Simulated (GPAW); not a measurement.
Runs of GPAW 26.7.0 on NbW. The structure is cubic, space group Fm-3m (No. 225). The conventional cell has a = 5.359 Å, b = 5.359 Å, c = 5.359 Å, α = 90.00°, β = 90.00°, γ = 90.00°. Nb (site symmetry m-3m) is surrounded by 6 W at 2.68 Å. W (site symmetry m-3m) has 6 Nb at 2.68 Å as nearest neighbours. The cell was built by a generator and needn't be a form met in nature.

| level | potentials or basis | k mesh | eigensolver | convergence | gap on the mesh (eV) | pressure (GPa) | relaxed volume (Å³/atom) |
| --- | --- | --- | --- | --- | --- | --- | --- |
| BLYP+D3(BJ)+ATM | PAW data sets generated in the run's folder for this functional, pw | 9 × 9 × 9 | davidson | density=1e-05 forces=0.0001 | none | 0.1 | 18.59 |
| LDA | the program's PAW data sets (release 1.2.1) made for this functional, pw | 6 × 6 × 6 | - | - | none | 0.0 | (b) |
| BLYP+D3(BJ) | PAW data sets generated in the run's folder for this functional, pw | 9 × 9 × 9 | davidson | density=1e-05 forces=0.0001 | none | 0.0 | 18.49 |
| AM05 | PAW data sets generated in the run's folder for this functional, pw | 6 × 6 × 6 | - | - | none | 0.0 | 18.37 |
| PBE | GPAW PAW data sets (gpaw-data 1.2.1), pw | 6 × 6 × 6 | - | - | none | 0.0 | (a) |

Alike in all rows: task relaxation of cell and atoms; no spin polarisation; cell relaxed; cutoff (eV) 600; smearing fermi-dirac 0.05 eV.

Estimate the missing entries.

(a) 19.17; (b) 18.03.

Caveats: the real-space grid changes only in steps as the cell moves; pairwise dispersion overbinds metals, which lowers pressure and volume (some runs).

A k mesh can miss the band edges, and the runs leave out spin-orbit coupling on Nb, W.

A gap of «none» marks a metal or a gap under the smearing width.

Timing: 5 timed runs behind this (inputs of 2 atoms) took 31 to 72 s of wall time each (median 46 s), on one thread of Arm Neoverse V2 or Intel Xeon Platinum 8488C (Sapphire Rapids). Among them: PBE cell relaxation, 31 s; LDA cell relaxation, 37 s; AM05 cell relaxation, 46 s; BLYP+D3(BJ) cell relaxation, 72 s. Each time covers all that its run computed. The hosts were shared, so the times are rough.
